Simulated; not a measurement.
# Molecular dynamics of ThIr₂ in the MgCu2-type structure

Computed with an electronic-structure code (plane waves, PAW, 420 eV cutoff): PBE, scalar-relativistic, no spin polarisation, 3×3×3 k-mesh, Gaussian smearing of 0.05 eV; PAW files: the program's generated set soft_2.

The start was a prototype's sites filled with these elements; the Crystallography Open Database holds the compound in this structure.

A 2×1×1 supercell of the relaxed crystal (12 atoms) starts from its ideal positions with Maxwell–Boltzmann velocities for 600 K; NVE (no thermostat), time step 2.0 fs.

```xyz
12
Lattice="0.000 7.708 7.708 3.854 0.000 3.854 3.854 3.854 0.000" Properties=species:S:1:pos:R:3 pbc="T T T"
Th    5.781    5.781    5.781
Th    3.854    3.854    3.854
Ir    0.963    0.963    0.963
Ir    0.963    2.890    2.890
Ir    2.890    0.963    2.890
Ir    2.890    2.890    0.963
Th    5.781    9.635    9.635
Th    3.854    7.708    7.708
Ir    0.963    4.817    4.817
Ir    0.963    6.744    6.744
Ir    2.890    4.817    6.744
Ir    2.890    6.744    4.817
```

Q: How do temperature, potential energy and pressure develop over the first steps?

A: Kinetic energy flows into the lattice: the temperature goes from 600 K to 202 K after 60 fs and is still falling, with the potential energy 47 meV/atom over the start. All atoms start at the bottom of their wells, so equipartition hands about half of the kinetic energy to the potential: the mean over the second half of the steps is 291 K against 300 K for an even split, though the first swing isn't over yet. The run is far too short for thermal averages. The temperature counts 3N − 3 degrees of freedom, and the pressure holds the kinetic part.

```
t (fs)  T (K)  E_pot − E_pot(0) (meV/atom)  P (GPa)  rms shift (Å)  drift of the conserved energy (meV/atom)
   0.0    600                          0.0     0.34          0.000                                      0.00
   6.0    590                          1.2     0.38          0.015                                      0.00
  12.0    564                          4.3     0.49          0.031                                      0.00
  18.0    524                          9.1     0.65          0.045                                      0.01
  24.0    473                         15.1     0.85          0.060                                      0.01
  30.0    416                         21.9     1.06          0.073                                      0.01
  36.0    358                         28.7     1.28          0.085                                      0.02
  42.0    303                         35.2     1.47          0.096                                      0.02
  48.0    258                         40.6     1.64          0.106                                      0.02
  54.0    223                         44.7     1.76          0.115                                      0.02
  60.0    202                         47.2     1.84          0.122                                      0.02
```

Q: At t = 56.0 fs the atoms stand as follows. Give the forces (eV/Å).
```xyz
12
Lattice="0.000 7.708 7.708 3.854 0.000 3.854 3.854 3.854 0.000" Properties=species:S:1:pos:R:3 pbc="T T T"
Th    5.897    5.834    5.811
Th    3.880    3.945    3.829
Ir    0.985    0.964    0.893
Ir    0.906    2.838    2.877
Ir    2.821    0.874    2.934
Ir    2.912    2.805    0.957
Th    5.830    9.760    9.550
Th    3.840    7.674    7.785
Ir    0.909    4.809    4.767
Ir    0.905    6.731    6.737
Ir    2.746    4.885    6.751
Ir    3.020    6.642    4.920
```

A: 
```tsv
atom	Fx	Fy	Fz
Th1	-0.48	-0.07	-0.13
Th2	0.05	-0.76	0.22
Ir3	-0.30	0.03	-0.13
Ir4	0.26	0.67	-0.24
Ir5	-0.19	0.96	-0.11
Ir6	-0.07	0.31	0.55
Th7	-0.63	-1.14	0.78
Th8	0.49	0.54	-0.72
Ir9	0.21	0.37	-0.01
Ir10	0.20	0.17	-0.60
Ir11	1.17	-1.83	1.09
Ir12	-0.71	0.75	-0.68
```

Run time: 3.4 min on 8 threads of Arm Neoverse V1, on a shared host, peak memory 1.5 GiB.

Spin–orbit coupling, which matters for such heavy elements, is left out. The k-mesh is coarse, so small energy differences aren't converged.
